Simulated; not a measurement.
**MnAs (zincblende): a single-point run**

Aim: a sound single-point run of MnAs (zincblende). The structure is shown as the input types it.

Computed with an electronic-structure code (Kohn-Sham DFT, with the functional, basis and potentials that each input names (as first typed), unless a step's input says otherwise).

1 further run of the same task is left out (set aside as unsound or not needed). Runs told in other sessions of the task aren't counted.

## 1. Starting point

It takes space group F-43m (No. 216, cubic). Conventional cell: a = 5.660 Å, b = 5.660 Å, c = 5.660 Å, α = 90.00°, β = 90.00°, γ = 90.00°. Mn (site symmetry -43m) is surrounded by 4 As at 2.45 Å. Around As (site symmetry -43m) lie 4 Mn at 2.45 Å.

As a file:

```xyz
2
Lattice="0.0000 2.8300 2.8300 2.8300 0.0000 2.8300 2.8300 2.8300 0.0000" Properties=species:S:1:pos:R:3 pbc="T T T"
Mn    0.0000    0.0000    0.0000
As    1.4150    1.4150    1.4150
```

## 2. Input and run

Contents of input.yaml:

```yaml
crystal:
  lattice:
    - [0.0, 2.8299541856, 2.8299541856]
    - [2.8299541856, 0.0, 2.8299541856]
    - [2.8299541856, 2.8299541856, 0.0]
  atoms:
    - { symbol: Mn, position: [0.0, 0.0, 0.0], spin: 3.5 }
    - { symbol: As, position: [0.25, 0.25, 0.25] }
basis:
  ecutwfc: 420
  ecutrho_ratio: 4
kpoints:
  mp_grid: { grid: [12, 12, 12] }
hamiltonian:
  xc: pbe
  hubbard: { sites: [{ species: Mn, l: d, u_eff: 20.0 }] }
scf:
  occupations: { method: gaussian, width: 0.05 }
  max_iter: 100
output:
  forces: true
  stress: true
magnetization:
  spin_polarized: true
```

Launch:

```bash
$ dft run input.yaml --threads 2 --pin off --max-ram 2662MiB --backend cpu --events-out ev --progress --plain --runs-dir out
```

What happens when this is run?

The run converged and reported no error, with warnings (filled band counts differ across k points). It gives a pressure of 21 GPa, which is large; a structure far from rest gives such values too, whatever the setting.

In the input, hamiltonian.hubbard.sites is [{species: Mn, l: d, u_eff: 20.0}]. A U of this value distorts the shell's occupations and the levels near the Fermi energy.

The test: delete hamiltonian.hubbard.sites.

Two timed runs behind this (inputs of 2 atoms) took 12 s of wall time each, on 2 threads of Arm Neoverse V1. For example: PBE single point, 12 s. The hosts were shared with other jobs. The program was a development build.
